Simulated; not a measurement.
Computed with DFT PBE, scalar-relativistic, plane waves, PAW. Settings: cutoff 420 eV, Γ-centred meshes spaced at most about 0.3 Å⁻¹, and about 0.25 Å⁻¹ or finer for metals (2π included), Gaussian smearing. Spin is collinear.

Each guess is relaxed in cell and atoms at zero pressure, on a coarse mesh first where it starts far from rest and then on a converged one. The steps can't lower the symmetry of the start, but it can rise. Energies are static (0 K, no zero-point motion).

Two unrelaxed guesses for CrB2RuN:

Guess 1. (collinear spin from parallel moments)

```cif
data_structure
_symmetry_space_group_name_H-M 'P4/mmm'
_symmetry_Int_Tables_number 123
_cell_length_a 3.5863
_cell_length_b 3.5863
_cell_length_c 3.6080
_cell_angle_alpha 90.000
_cell_angle_beta 90.000
_cell_angle_gamma 90.000
_cell_volume 46.40
loop_
_atom_site_label
_atom_site_type_symbol
_atom_site_symmetry_multiplicity
_atom_site_Wyckoff_symbol
_atom_site_fract_x
_atom_site_fract_y
_atom_site_fract_z
_atom_site_occupancy
Cr1 Cr 1 c 0.50000 0.50000 0.00000 1
B1 B 2 e 0.50000 0.00000 0.50000 1
Ru1 Ru 1 a 0.00000 0.00000 0.00000 1
N1 N 1 d 0.50000 0.50000 0.50000 1
```

Guess 2. (collinear spin from parallel moments)

```cif
data_structure
_symmetry_space_group_name_H-M 'P4/mmm'
_symmetry_Int_Tables_number 123
_cell_length_a 3.5204
_cell_length_b 3.5204
_cell_length_c 3.5281
_cell_angle_alpha 90.000
_cell_angle_beta 90.000
_cell_angle_gamma 90.000
_cell_volume 43.73
loop_
_atom_site_label
_atom_site_type_symbol
_atom_site_symmetry_multiplicity
_atom_site_Wyckoff_symbol
_atom_site_fract_x
_atom_site_fract_y
_atom_site_fract_z
_atom_site_occupancy
Cr1 Cr 1 d 0.50000 0.50000 0.50000 1
B1 B 2 e 0.50000 0.00000 0.50000 1
Ru1 Ru 1 a 0.00000 0.00000 0.00000 1
N1 N 1 c 0.50000 0.50000 0.00000 1
```

Problem. Do they relax into the same structure? If not, which is lower?

Solution. No. Guess 1 ends lower, by 0.35 eV/atom. Guess 1: P4/mmm at 9.3 Å³/atom → P4/mmm at 9.4 Å³/atom; Guess 2: P4/mmm at 8.7 Å³/atom → P4/mmm at 10.8 Å³/atom. Counting B, Cr or Ru atoms around N (for each partner element, those within 1.25 times its shortest distance or 1.15 times the sum of covalent radii, where it is the nearest in units of that sum or under 1.3; a plus sign parts groups by distance over the sum of covalent radii), the end of guess 1 and the end of guess 2 both have N 2+4. End of guess 1. Conventional cell: a = 3.646 Å, c = 3.526 Å. Around Cr lie 2 N at 1.76 Å, 8 B at 2.54 Å and 4 Ru at 2.58 Å; B has 2 N at 1.82 Å, 4 Cr at 2.54 Å and 4 Ru at 2.54 Å; Ru is surrounded by 8 B at 2.54 Å and 4 Cr at 2.58 Å; N is surrounded by 2 Cr at 1.76 Å and 4 B at 1.82 Å. End of guess 2. Conventional cell: a = 3.903 Å, c = 3.531 Å. Cr has 2 N at 1.77 Å and 4 B at 1.95 Å; B is surrounded by 2 Cr at 1.95 Å, 4 N at 2.63 Å and 4 Ru at 2.63 Å; Ru is surrounded by 8 B at 2.63 Å and 4 N at 2.76 Å; around N lie 2 Cr at 1.77 Å, 8 B at 2.63 Å and 4 Ru at 2.76 Å.

Ends held by symmetry can be saddle points. Neither end is the lowest form computed: that has space group Immm (No. 71) and lies 0.72 eV/atom below the better end. Even the lowest of the cells shown lies +0.94 eV/atom against the elements. Another magnetic order may lie lower. Some structure types and database cells were kept out of the candidates from the start, so a known form may be missing.
